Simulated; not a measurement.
Al3BP4 as one 8-atom ordering on the zincblende lattice, 8 atoms and 32 valence electrons in a cell of about 144 Å³, was run 6 times, each time on 4 threads of Intel(R) Xeon(R) Processor @ 2.50GHz (Skylake/Cascade Lake), on a shared host.

```json
{"run": "relaxation, PBE", "k mesh": "6×6×6", "irreducible k": "30", "cutoff (eV)": "420", "plane waves": "2881", "bands": "24", "SCF iterations": "48", "wall time": "?", "peak host memory (GiB)": "?"}
{"run": "relaxation, r2SCAN", "k mesh": "6×6×6", "irreducible k": "30", "cutoff (eV)": "500", "plane waves": "3715", "bands": "24", "SCF iterations": "20", "wall time": "39 s", "peak host memory (GiB)": "0.91"}
{"run": "bands, PBE", "k mesh": "8×8×8", "irreducible k": "59", "cutoff (eV)": "420", "plane waves": "2833", "bands": "22", "SCF iterations": "6", "wall time": "16 s", "peak host memory (GiB)": "0.58"}
{"run": "single point, r2SCAN", "k mesh": "8×8×8", "irreducible k": "59", "cutoff (eV)": "500", "plane waves": "3715", "bands": "22", "SCF iterations": "6", "wall time": "?", "peak host memory (GiB)": "?"}
{"run": "single point, HSE06", "k mesh": "4×4×4", "irreducible k": "13", "cutoff (eV)": "420", "plane waves": "2833", "bands": "22", "SCF iterations": "15", "wall time": "?", "peak host memory (GiB)": "?"}
{"run": "single point, PBE0", "k mesh": "4×4×4", "irreducible k": "13", "cutoff (eV)": "420", "plane waves": "2833", "bands": "22", "SCF iterations": "17", "wall time": "3.5 min", "peak host memory (GiB)": "2.1"}
```

(1) What time and memory did the runs marked ? need?

## Answers

(1)
```tsv
run	wall time	peak host memory (GiB)
single point, r2SCAN	24 s	0.9
relaxation, PBE	37 s	0.5
single point, HSE06	3.5 min	2.1
```
